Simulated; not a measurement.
Computed with DFT PBE, scalar-relativistic, plane waves, PAW. All cells share a 420 eV cutoff and Γ-centred k meshes spaced at most about 0.3 Å⁻¹ (about 0.25 or finer for metals, 2π included). Spin is collinear in cells that carry moments; the others ran without spin or lost their moments.

Temperature and zero-point effects are left out.

Two forms of YF5 were relaxed alike.

1. (no moments)

```xyz
6
Lattice="4.8646 0.0000 0.0000 0.0000 4.8646 0.0000 0.0000 0.0000 4.3121" Properties=species:S:1:pos:R:3 pbc="T T T"
Y     2.4323    2.4323    0.0000
F     1.5137    0.0000    0.0000
F     3.3509    0.0000    0.0000
F     0.0000    1.5137    0.0000
F     0.0000    3.3509    0.0000
F     2.4323    2.4323    2.1561
```

2. (parallel moments up to 0.5 μB)

```xyz
6
Lattice="0.0000 3.1658 3.1658 3.1658 0.0000 3.1658 3.1658 3.1658 0.0000" Properties=species:S:1:pos:R:3 pbc="T T T"
Y     0.0000    0.0000    0.0000
F     1.5829    1.5829    1.5829
F     3.9642    2.3674    2.3674
F     3.9642    3.9642    3.9642
F     2.3674    3.9642    2.3674
F     2.3674    2.3674    3.9642
```

Question: Which form is favoured at zero pressure, and by what margin per atom?

Answer: Cell 1 is lower, by 95 meV/atom. Cell 1 has space group P4/mmm (No. 123), 17.0 Å³/atom and no gap on its mesh; cell 2 has space group F-43m (No. 216), 10.6 Å³/atom and no gap. Counting F atoms around Y (those within 1.25 times the shortest such distance or 1.15 times the sum of covalent radii, 1.27 where that leaves under three; a plus sign parts nearer from farther groups), cell 1 has Y 2+8 and cell 2 has Y 16. Their magnetic states differ too. The lower one is the more open, so pressure narrows the difference. Both come from invented guesses. The lowest form computed isn't among them: it has space group P6/mmm (No. 191), 11.8 Å³/atom and lies 125 meV/atom below the best shown.

Another magnetic order may lie lower. Cells relaxed within their symmetry can be saddle points. Some types were kept out of the candidates beforehand, so the set may lack a known form.
